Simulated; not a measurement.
# Sn started on a B site next to Sn started on a B site in zincblende BN, 54 atoms, charge +1

A calculation with the program (PAW, plane waves); the settings stand in the input.

The input as it was run:

```yaml
crystal:
  lattice:
    - [0.000000, 5.408693, 5.408693]
    - [5.408693, 0.000000, 5.408693]
    - [5.408693, 5.408693, 0.000000]
  atoms:
    - { symbol: B, position: [0.010129, 0.003973, 0.003675] }
    - { symbol: B, position: [0.662363, 0.016946, 0.993532] }
    - { symbol: B, position: [0.977856, 0.684459, 0.999959] }
    - { symbol: B, position: [0.018461, 0.010956, 0.641648] }
    - { symbol: B, position: [0.680323, 0.640968, 0.001092] }
    - { symbol: B, position: [0.658964, 0.984624, 0.685301] }
    - { symbol: B, position: [0.983401, 0.663832, 0.694298] }
    - { symbol: B, position: [0.672526, 0.652427, 0.681847] }
    - { symbol: B, position: [0.000664, 0.991768, 0.346580] }
    - { symbol: B, position: [0.340280, 0.295784, 0.014572] }
    - { symbol: B, position: [0.655905, 0.007255, 0.319356] }
    - { symbol: B, position: [0.970888, 0.662404, 0.358103] }
    - { symbol: B, position: [0.678029, 0.654079, 0.312442] }
    - { symbol: B, position: [0.015695, 0.337958, 0.006254] }
    - { symbol: B, position: [0.313781, 0.976705, 0.356939] }
    - { symbol: B, position: [0.657989, 0.342303, 0.003377] }
    - { symbol: B, position: [0.006314, 0.340857, 0.685745] }
    - { symbol: B, position: [0.326620, 0.693272, 0.309853] }
    - { symbol: B, position: [0.653080, 0.327495, 0.671076] }
    - { symbol: B, position: [0.317441, 0.985904, 0.015344] }
    - { symbol: B, position: [0.018396, 0.322617, 0.362717] }
    - { symbol: B, position: [0.309360, 0.668515, 0.016922] }
    - { symbol: B, position: [0.329137, 0.000651, 0.673122] }
    - { symbol: B, position: [0.660602, 0.330573, 0.331605] }
    - { symbol: B, position: [0.329011, 0.656994, 0.672038] }
    - { symbol: Sn, position: [0.344904, 0.317750, 0.341698], spin: 0.111 }
    - { symbol: Sn, position: [0.358907, 0.322785, 0.647358], spin: 0.111 }
    - { symbol: N, position: [0.091709, 0.056785, 0.122521] }
    - { symbol: N, position: [0.739743, 0.077654, 0.056398] }
    - { symbol: N, position: [0.088677, 0.714857, 0.086910] }
    - { symbol: N, position: [0.089372, 0.097639, 0.730450] }
    - { symbol: N, position: [0.423469, 0.408409, 0.418577], spin: 0.111 }
    - { symbol: N, position: [0.717987, 0.731846, 0.119881] }
    - { symbol: N, position: [0.766055, 0.090262, 0.745116] }
    - { symbol: N, position: [0.073750, 0.755262, 0.738347] }
    - { symbol: N, position: [0.741586, 0.753962, 0.754735] }
    - { symbol: N, position: [0.098494, 0.077273, 0.396763] }
    - { symbol: N, position: [0.406346, 0.406907, 0.072657], spin: 0.111 }
    - { symbol: N, position: [0.747653, 0.081770, 0.428075] }
    - { symbol: N, position: [0.077717, 0.739661, 0.403138] }
    - { symbol: N, position: [0.434147, 0.413411, 0.753894], spin: 0.111 }
    - { symbol: N, position: [0.767556, 0.754108, 0.414034] }
    - { symbol: N, position: [0.097205, 0.431614, 0.070820] }
    - { symbol: N, position: [0.401328, 0.102215, 0.409201], spin: 0.111 }
    - { symbol: N, position: [0.745205, 0.404853, 0.084027] }
    - { symbol: N, position: [0.080358, 0.429574, 0.736301], spin: 0.111 }
    - { symbol: N, position: [0.396232, 0.767689, 0.424044] }
    - { symbol: N, position: [0.756518, 0.422187, 0.747305] }
    - { symbol: N, position: [0.403901, 0.083530, 0.094728] }
    - { symbol: N, position: [0.074475, 0.411185, 0.412820], spin: 0.111 }
    - { symbol: N, position: [0.412574, 0.758655, 0.050541] }
    - { symbol: N, position: [0.389361, 0.083790, 0.753582], spin: 0.111 }
    - { symbol: N, position: [0.752698, 0.419440, 0.409506] }
    - { symbol: N, position: [0.393864, 0.778272, 0.746437] }
  symmetry: { detect: false }
kpoints:
  mp_grid: { grid: [1, 1, 1], shift: [0.25, 0.25, 0.25] }
hamiltonian:
  xc: pbesol
total_charge: 1
magnetization:
  spin_polarized: true
scf:
  occupations: { method: fermi_dirac, width: 0.01 }
  max_iter: 2
output:
  forces: true
  eigenvalues: true
  stress: true
```

Command:

```sh
dft run in.yaml --threads 7 --pin off --max-ram 13300MiB --runs-dir r --events-out ev --progress --plain
```

The end of the output:

```
PAW frozen core: Sn, regenerated for the run's functional, and the local potential with it (the file was generated under x = pbe(κ = 0.804, μ = 0.2195149727645171), c = pbe(β = 0.06672455060314922))
PAW frozen core: N, regenerated for the run's functional, and the local potential with it (the file was generated under x = pbe(κ = 0.804, μ = 0.2195149727645171), c = pbe(β = 0.06672455060314922))
PAW one-centre angular grid: B, 110 points (default); XC on 64 Gauss nodes
PAW one-centre angular grid: Sn, 590 points (default); XC on 64 Gauss nodes
PAW one-centre angular grid: N, 110 points (default); XC on 64 Gauss nodes
Initial density: superposition of atomic densities (chi_scale 0.1, normalization cell, long waves kept (reshape's long-wave potential 0.24 eV rms))
Starting moments: Σ|m| = 0.999 μB on 9 of 54 sites
Initial wavefunctions: pseudopotential atomic-orbital guess
Functional: x = pbesol(κ = 0.804, μ = 0.12345679012345678), c = pbesol(β = 0.046)
SCF iter   1: F=—  HF=-25966.010014 eV  |F-HF|=—  |Δ(HF+E_count)|=         —  Δρ=9.77e-2 (↑9.44e-2 ↓9.77e-2)  dr2=1.04e2  dr2_m=5.40e-2  M=0.797 μB ∫|m|=0.815 μB  β_m=0.30  ethr=3.10e-3  ⟨swp⟩=12.5  Hψ=4739  notcnv=0
preconditioner: auto → Resta (q_TF=auto, 2.600 Å⁻¹)  ε∞=3.9  [insulator: Δε(μ)=0.044 eV  Ē_g=18.729 eV  σ=0.010 eV  W_gap=0.80  n_scr=112 (ndim 8)  ℏωp=31.9 eV  f_vac=0.000  D(μ)=18.27/eV (n_scr^D=168)  ε∞_Penn≈3.9]
spin=Collinear: Resta preconditioning applied to the charge; magnetization (m = ρ↑ − ρ↓) channel mixes plain (no charge-response kernel on spin).
SCF iter   2: F=—  HF=-25942.423595 eV  |F-HF|=—  |Δ(HF+E_count)|=    2.36e1  Δρ=5.68e-2 (↑5.40e-2 ↓5.68e-2)  dr2=3.27e1  dr2_m=3.49e-2  M=0.879 μB ∫|m|=0.894 μB  β_m=0.30  ethr=3.10e-3  ⟨swp⟩=13.0  Hψ=3607  notcnv=0
Error: did not converge after 2 iterations: dr2 = 3.27e1 (threshold 1.00e-7), under the density mixer `msr1`, which `scf.mixing.algorithm: auto` chose by the deck's other keys (type `scf.mixing.algorithm: msr1` to keep it); raise `scf.max_iter`, which need not help a stalled SCF, or adjust the mixing (`scf.mixing`) or, under a smearing, its width (`scf.occupations.width`, in either direction: anot
```

The calculation stopped without meeting its thresholds.

Time and hardware: the PBEsol single point behind this (54 atoms in its input) lasted 4 s of wall time on 7 threads of Arm Neoverse V2. The host was shared, so the time is rough. The program was a development build.
